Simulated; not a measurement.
## Migration: Au started in the widest void in zincblende ZnSe, 65 atoms, charge +1

Theory: DFT, PBEsol, PAW, plane waves.

Command:

```sh
dft run in.yaml --threads 8 --pin off --max-ram 118750MiB --runs-dir r --events-out ev --progress --plain --backend cuda --devices 0, --max-vram 170GiB
```

The input less its lattice and atoms:

```yaml
crystal:
  symmetry: { detect: false }
kpoints:
  mp_grid: { grid: [1, 1, 1], shift: [0.25, 0.25, 0.25] }
hamiltonian:
  xc: pbesol
total_charge: 1
scf:
  occupations: { method: fermi_dirac, width: 0.01 }
neb:
  images: 5
  f_tol: 0.06
  max_iterations: 90
  relax_end_points: true
```

First end, relaxed:

```
Zn Se Au
1.0
    11.26675    0.00000    0.00000
     0.00000   11.26675    0.00000
     0.00000    0.00000   11.26675
Zn Se Au
32 32 1
Direct
  0.00131 0.00267 0.00109
  0.00081 0.99898 0.49818
  0.99530 0.50088 0.00261
  0.99746 0.49905 0.49763
  0.50123 0.99994 0.99899
  0.50211 0.00143 0.49842
  0.50669 0.49882 0.00611
  0.50856 0.50006 0.49119
  0.25442 0.25260 0.99940
  0.23677 0.24134 0.49403
  0.23426 0.76042 0.01424
  0.25532 0.75441 0.49778
  0.75348 0.24472 0.00529
  0.75350 0.24954 0.49684
  0.75266 0.75268 0.00061
  0.74935 0.75074 0.49935
  0.25212 0.00142 0.24822
  0.25262 0.00104 0.75056
  0.25265 0.50061 0.25115
  0.20860 0.52989 0.77064
  0.75141 0.99953 0.25031
  0.75589 0.99817 0.75036
  0.75464 0.50140 0.24794
  0.75346 0.50211 0.74893
  0.00234 0.24899 0.24841
  0.99710 0.25061 0.74862
  0.99943 0.75224 0.25287
  0.99629 0.75472 0.75024
  0.50168 0.25037 0.25031
  0.51354 0.23699 0.75060
  0.50159 0.74947 0.24981
  0.50504 0.75686 0.74798
  0.12853 0.12679 0.12279
  0.12200 0.12225 0.62748
  0.12115 0.62245 0.12913
  0.11800 0.63445 0.61722
  0.62432 0.12297 0.12590
  0.63483 0.11878 0.62155
  0.62946 0.62696 0.12561
  0.62518 0.62483 0.62459
  0.37691 0.37617 0.12540
  0.39883 0.34368 0.59417
  0.37666 0.87519 0.12492
  0.37699 0.87757 0.62451
  0.87594 0.37329 0.12547
  0.87497 0.37544 0.62346
  0.87736 0.87642 0.12513
  0.87533 0.87483 0.62208
  0.37546 0.12493 0.37360
  0.37722 0.12566 0.87447
  0.37685 0.62510 0.37505
  0.38187 0.64524 0.89173
  0.87788 0.12413 0.37277
  0.87613 0.12504 0.87531
  0.87454 0.62633 0.37502
  0.87571 0.62673 0.87493
  0.12402 0.37623 0.37310
  0.11861 0.37364 0.87907
  0.12766 0.87638 0.37351
  0.12378 0.87733 0.87371
  0.63221 0.37412 0.36879
  0.63261 0.37358 0.87625
  0.62521 0.87485 0.37376
  0.62894 0.87736 0.87535
  0.41565 0.46546 0.76992
```

The last end differs by the jump below and was relaxed too.

Atom 65 (Au) jumps. The converged band:

```csv
image,path length (Å),energy (eV),x of the mover (Å),y (Å),z (Å)
0,0.00,0.000,4.683,5.244,8.675
1,0.99,0.045,5.003,5.011,9.097
2,1.97,0.093,5.305,5.377,9.487
3,2.96,0.130,5.895,6.005,9.330
4,3.95,0.225,5.878,5.840,8.711
5,5.12,0.161,6.479,6.486,9.299
6,6.29,0.176,7.061,7.067,9.884
```

Highest image (4):

```xyz
65
Lattice="11.2667 0.0000 0.0000 0.0000 11.2667 0.0000 0.0000 0.0000 11.2667" Properties=species:S:1:pos:R:3 pbc="T T T"
Zn    0.0046    0.0023    0.0148
Zn    0.0273    0.0346    5.6374
Zn    0.0119    5.6509   11.2528
Zn    0.0036    5.6425    5.6436
Zn    5.6447    0.0173   11.2519
Zn    5.6362    0.0096    5.6440
Zn    5.6203    5.6176    0.0781
Zn    5.6484    5.6598    5.5968
Zn    2.8029    2.8096    0.0040
Zn    2.7917    2.7933    5.6123
Zn    2.6990    8.6331    0.1872
Zn    2.8028    8.4622    5.6231
Zn    8.6508    2.6828    0.2045
Zn    8.4517    2.8098    5.6232
Zn    8.4518    8.4606    0.0040
Zn    8.6306    8.6313    5.5204
Zn    2.8161    0.0352    2.8480
Zn    2.8242    0.0090    8.4573
Zn    2.8241    5.6430    2.8245
Zn    2.7748    5.6607    8.4684
Zn    8.4610    0.0025    2.8252
Zn    8.4313    0.0174    8.4651
Zn    8.4318    5.6513    2.8323
Zn    8.5227    5.6191    8.4385
Zn    0.0320    2.8211    2.8521
Zn    0.0033    2.8330    8.4571
Zn    0.0003    8.4683    2.8208
Zn    0.0119    8.4403    8.4646
Zn    5.6367    2.8337    2.8235
Zn    5.6541    2.7826    8.4735
Zn    5.6443    8.4402    2.8323
Zn    5.6138    8.5202    8.4328
Se    1.4044    1.4105    1.4186
Se    1.4169    1.4241    7.0595
Se    1.3932    7.0408    1.4305
Se    1.4004    7.0543    7.0327
Se    7.0347    1.3960    1.4340
Se    7.0458    1.4089    7.0348
Se    7.0415    7.0489    1.4057
Se    7.1369    7.1565    6.8882
Se    4.2019    4.2106    1.4143
Se    4.2149    4.2235    7.0354
Se    4.2632    9.9141    1.4609
Se    4.2026    9.8711    7.0224
Se    9.9115    4.2699    1.4655
Se    9.8620    4.2101    7.0221
Se    9.8542    9.8606    1.4079
Se    9.9061    9.9131    7.0835
Se    4.2388    1.4248    4.2367
Se    4.2155    1.4093    9.8657
Se    4.2136    7.0541    4.2217
Se    4.0631    7.1603    9.9570
Se    9.8656    1.4102    4.2247
Se    9.8804    1.3957    9.8551
Se    9.8761    7.0410    4.2136
Se    9.8527    7.0480    9.8617
Se    1.4207    4.2430    4.2407
Se    1.4034    4.2239    9.8652
Se    1.4028    9.8740    4.2233
Se    1.3971    9.8787    9.8569
Se    7.0450    4.2238    4.2237
Se    7.1637    4.0481    9.9780
Se    7.0361    9.8787    4.2176
Se    7.0389    9.8575    9.8594
Au    5.8783    5.8405    8.7107
```

(1) What are the barriers forward and back?

Time: 90 s of wall time on one NVIDIA GB200 with 8 processor threads, on a host shared with other runs; peak host memory 3.3 GiB.

Answers

(1) 0.225 eV forward and 0.049 eV back, at the single k point (¼, ¼, ¼) without its symmetry partners and without charge corrections. The two differ because the ends are different sites or relaxed into different distortions; from the lower end the barrier is the larger one. The one k point singles out an axis, so the ends can be distorted along it and jumps that symmetry makes equal can differ. The highest image climbed; that it is a first-order saddle isn't proved.
